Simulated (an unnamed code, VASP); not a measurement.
# Two plane-wave programs on Fe

```xyz
4
Lattice="2.4510 0.0000 0.0000 -1.2255 2.1227 0.0000 0.0000 0.0000 7.8894" Properties=species:S:1:pos:R:3 pbc="T T T"
Fe    1.2255    2.1227    0.0000
Fe    0.0000    0.0000    3.9447
Fe    0.0000    1.4151    1.9723
Fe    1.2255    0.7076    5.9170
```

Alike in both runs: functional PBE; k mesh 14 × 14 × 4; occupations fermi-dirac, width 0.1 eV; no spin polarisation.

The unnamed code relaxed the structure, and its values are those at the end. VASP's run is a single point on that final structure, the one shown.

|  | VASP | unnamed code |
| --- | --- | --- |
| version | VASP 6.6.1 | unnamed code |
| potentials or method | VASP PAW PBE potentials, release 64 (Fe) | plane waves (420 eV) with PAW, scalar-relativistic |
| plane-wave cutoff (eV) | 520 | 420 |
| valence electrons in the cell | 32 | 64 |

VASP gave:

| Property | Result |
| --- | --- |
| pressure (GPa) | -0.7 |

Question: Which values does the unnamed code return?

Answer: Pressure (GPa): 0.0.

The two sets of potentials don't hold the same shells in valence.

Caveats: the run has no spin polarisation. Spin polarisation is off, so any magnetic state and its effect on volume and gap are missing.

Cost of the runs:

|  | unnamed code | VASP |
| --- | --- | --- |
| wall time | 59 s | not given |
| run on | 1 thread | 1 core |
| processor | Intel Xeon Platinum 8259CL (Skylake/Cascade Lake) | Intel Xeon 6975P-C (Granite Rapids) |
| launch command | `dft run input.yaml --threads 1 --pin off --max-ram 3584MiB --backend cpu --events-out ev --progress --plain --runs-dir out` | `mpirun -np 1 vasp_std > vasp.out` |

Each run was timed once on a shared host, so it is rough. The unnamed code's time covers its whole relaxation, of 7 steps. The unnamed code was a development build. These times show the scale of the cost.
